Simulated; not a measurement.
All numbers below come from DFT PBE, scalar-relativistic, plane waves, PAW. All cells share a 420 eV cutoff and Γ-centred k meshes spaced at most about 0.3 Å⁻¹ (about 0.25 or finer for metals, 2π included). No spin polarisation.

Each guess is relaxed in cell and atoms at zero pressure, on a coarse mesh first where it starts far from rest and then on a converged one. The steps can't lower the symmetry of the start, but it can rise. Energies are static (0 K, no zero-point motion).

Two unrelaxed guesses for LuSc2N3:

A.

Space group P-3m1 (No. 164). a = 4.672 Å, b = 4.672 Å, c = 5.698 Å, α = 90.00°, β = 90.00°, γ = 120.00°
| atom | site | symmetry | x | y | z |
| --- | --- | --- | --- | --- | --- |
| Lu | 1b | -3m. | 0.0000 | 0.0000 | 0.5000 |
| Sc | 2d | 3m. | 0.6667 | 0.3333 | 0.7701 |
| N | 3e | .2/m. | 0.5000 | 0.0000 | 0.0000 |

B.

Space group P6/mmm (No. 191). a = 5.381 Å, b = 5.381 Å, c = 3.574 Å, α = 90.00°, β = 90.00°, γ = 120.00°
| atom | site | symmetry | x | y | z |
| --- | --- | --- | --- | --- | --- |
| Lu | 1a | 6/mmm | 0.0000 | 0.0000 | 0.0000 |
| Sc | 2c | -6m2 | 0.3333 | 0.6667 | 0.0000 |
| N | 3g | mmm | 0.0000 | 0.5000 | 0.5000 |

Problem. Do they relax into the same structure? If not, which is lower?

Solution. Yes. Both fall into one structure. A: P-3m1 at 18.0 Å³/atom → P6/mmm at 13.5 Å³/atom; B: P6/mmm at 14.9 Å³/atom → P6/mmm at 13.5 Å³/atom. Conventional cell: a = 5.659 Å, c = 2.932 Å. Lu has 2 Lu at 2.93 Å, 12 N at 3.19 Å and 6 Sc at 3.27 Å; Sc is surrounded by 6 N at 2.19 Å, 2 Sc at 2.93 Å, 3 Lu at 3.27 Å and 3 Sc at 3.27 Å; N has 4 Sc at 2.19 Å, 6 N at 2.83–2.93 Å and 4 Lu at 3.19 Å.

```
CELL_PARAMETERS angstrom
5.65862 0.00000 0.00000
-2.82931 4.90051 0.00000
0.00000 0.00000 2.93170
ATOMIC_POSITIONS crystal
Lu 0.00000 0.00000 0.50000
Sc 0.66667 0.33333 0.50000
Sc 0.33333 0.66667 0.50000
N 0.50000 0.00000 0.00000
N 0.50000 0.50000 0.00000
N 0.00000 0.50000 0.00000
```

Ends held by symmetry can be saddle points. This end isn't the lowest form computed: that has space group R-3m (No. 166) and lies 281 meV/atom below it. Some candidate types were left out of the draw beforehand, so a known form may be missing.
